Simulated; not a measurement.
Zincblende PbTe at its r2SCAN geometry, run in a plane-wave code at 3 levels of theory. The calculation is spin-unpolarised, and the structure need not be a phase that has been made.

The r2SCAN input:
```yaml
crystal:
  lattice:
    - [0.0, 3.6414940711, 3.6414940711]
    - [3.6414940711, 0.0, 3.6414940711]
    - [3.6414940711, 3.6414940711, 0.0]
  atoms:
    - { symbol: Pb, position: [0.0, 0.0, 0.0] }
    - { symbol: Te, position: [0.25, 0.25, 0.25] }
kpoints:
  mp_grid: { grid: [6, 6, 6] }
  band_path:
    path:
      - [0.0, 0.0, 0.0]
      - [-0.5, -0.5, 0.0]
      - [-0.375, -0.375, 0.25]
      - [-0.375, 0.0, 0.375]
      - [0.0, 0.0, 0.5]
      - [-0.5, -0.25, 0.25]
      - [0.25, -0.5, -0.25]
      - [0.0, 0.5, 0.5]
    npoints: 1
hamiltonian:
  xc: r2scan
scf:
  occupations: { method: fixed }
  n_extra_bands: 4
output:
  forces: true
  stress: true
  eigenvalues: true
```

Main results, then, where recorded, the levels near the gap in eV from the Fermi energy (columns number the bands from 0), one row a point of the path (Γ, X, U, K, L, W, W, X):
```
Crystal: 2 atoms, lattice volume = 96.576 Å³
Symmetry: 24 space group operations
Space group: F-43m (ITA 216)
```
```
Basis set: ecut = 500 eV, 2445 PW (Γ)
k-points: 16 of 216 (time reversal used)
SCF converged after 6 iterations
Free energy (F): -18916.192421 eV
Fermi energy:    4.617747 eV
--- Stress (GPa, compression-positive) ---
        0.019901       0.000000       0.000000
        0.000000       0.019901       0.000000
        0.000000       0.000000       0.019901
  P = ⅓ Tr σ = 0.0199 GPa (0.199 kbar)
```
```tsv
band_12	band_13	band_14	band_15	band_16	band_17
-1.406	-1.406	-1.406	1.869	1.869	1.869
-2.661	-2.661	-0.464	0.909	4.876	4.876
-3.055	-2.462	-0.251	1.898	4.006	4.125
-3.055	-2.462	-0.251	1.898	4.006	4.125
-1.970	-1.970	-1.805	2.707	2.707	4.163
-2.916	-2.838	0.160	2.294	3.008	4.096
-2.916	-2.838	0.160	2.294	3.008	4.096
-2.661	-2.661	-0.464	0.909	4.876	4.876
```

The r2SCAN gap is indirect, 0.75 eV (W to X), below the direct gap of 1.37 eV at X.

HSE06. Against the first input these blocks differ (the band path and keys that only write files left aside):
```yaml
kpoints:
  mp_grid: { grid: [4, 4, 4] }
hamiltonian:
  xc: hse06
```

```
Basis set: ecut = 420 eV, 1917 PW (Γ)
k-points: 8 of 64 (time reversal used)
Exchange kernel: α = 0.2500, screened, ω = 0.2079 Å⁻¹, Wigner–Seitz truncation, v(0) = 1044.8299 eV·Å³, q-mesh 4×4×4
hybrid outer 1: dexx = +5.821e-3 eV, tail = 5.89e-5 eV
hybrid outer 2: dexx = +2.627e-7 eV, tail = 6.47e-9 eV, Δε = 2.31e-3 eV
hybrid SCF converged: 2 outer / 10 inner (+4 warm-up)
Free energy (F): -18894.860668 eV
Fermi energy:    4.681612 eV
--- Stress (GPa, compression-positive) ---
        0.001683       0.000000       0.000000
        0.000000       0.001683       0.000000
        0.000000       0.000000       0.001683
  P = ⅓ Tr σ = 0.0017 GPa (0.017 kbar)
```
```tsv
band_12	band_13	band_14	band_15	band_16	band_17
-1.693	-1.693	-1.693	1.962	1.962	1.962
-3.027	-3.027	-0.660	0.971	5.092	5.092
-3.445	-2.815	-0.423	1.977	4.167	4.311
-3.445	-2.815	-0.423	1.977	4.167	4.311
-2.292	-2.292	-2.072	2.826	2.826	4.328
-3.305	-3.205	0.000	2.371	3.165	4.243
-3.305	-3.205	0.000	2.371	3.165	4.243
-3.027	-3.027	-0.660	0.971	5.092	5.092
```

The HSE06 gap is indirect, 0.97 eV (W to X), below the direct gap of 1.63 eV at X. The mean stress, 0.0 GPa, is small, and the program warns that its thresholds are loose for a hybrid's stress.

Question: In the first input these blocks are replaced (the band path and keys that only write files left aside):
```yaml
kpoints:
  mp_grid: { grid: [4, 4, 4] }
hamiltonian:
  xc: r2scan0
```
What comes out?

Answer:
```
Basis set: ecut = 500 eV, 2445 PW (Γ)
k-points: 8 of 64 (time reversal used)
hybrid outer 1: dexx = +4.781e-3 eV, tail = 2.50e-5 eV
hybrid outer 2: dexx = +7.083e-7 eV, tail = 1.59e-8 eV, Δε = 2.69e-3 eV
hybrid SCF converged: 2 outer / 10 inner (+4 warm-up)
Free energy (F): -18913.604321 eV
Fermi energy:    4.258239 eV
--- Stress (GPa, compression-positive) ---
       -0.305691       0.000000       0.000000
        0.000000      -0.305691       0.000000
        0.000000       0.000000      -0.305691
  P = ⅓ Tr σ = -0.3057 GPa (-3.057 kbar)
```
```tsv
band_12	band_13	band_14	band_15	band_16	band_17
-1.784	-1.784	-1.784	2.707	2.707	2.707
-3.184	-3.184	-0.715	1.660	5.980	5.980
-3.628	-2.965	-0.452	2.718	4.992	5.162
-3.628	-2.965	-0.452	2.718	4.992	5.162
-2.417	-2.417	-2.171	3.602	3.602	5.170
-3.492	-3.380	0.000	3.169	3.908	5.039
-3.492	-3.380	0.000	3.169	3.908	5.039
-3.184	-3.184	-0.715	1.660	5.980	5.980
```
The r2SCAN0 gap is indirect, 1.66 eV (W to X), below the direct gap of 2.37 eV at X. The mean stress, -0.3 GPa, is small, and the program warns that its thresholds are loose for a hybrid's stress.

Small level splittings and stresses of the hybrids carry the error of their coarser meshes.

Totals of different functionals can't be compared.

Spin-orbit coupling is left out; in compounds of Pb, Bi, Tl or Hg it can lower a gap by up to about 1 eV, split its edges or invert the bands.

Run times: 6 timed runs behind this (inputs of 2 atoms) took 8.7 s to 2.5 min of wall time each (median 24 s), on 2 threads of Arm Neoverse N1. For example: r2SCAN single point, 10 s; r2SCAN relaxation, 24 s; HSE06 single point, 1.9 min; r2SCAN0 single point, 2.5 min. Launch command: `dft run input.yaml --threads 2 --pin off --max-ram 2211MiB --backend cpu --events-out ev --progress --plain --runs-dir out`. Each time covers all that its run computed. The hosts were shared with other jobs. The program was a development build.
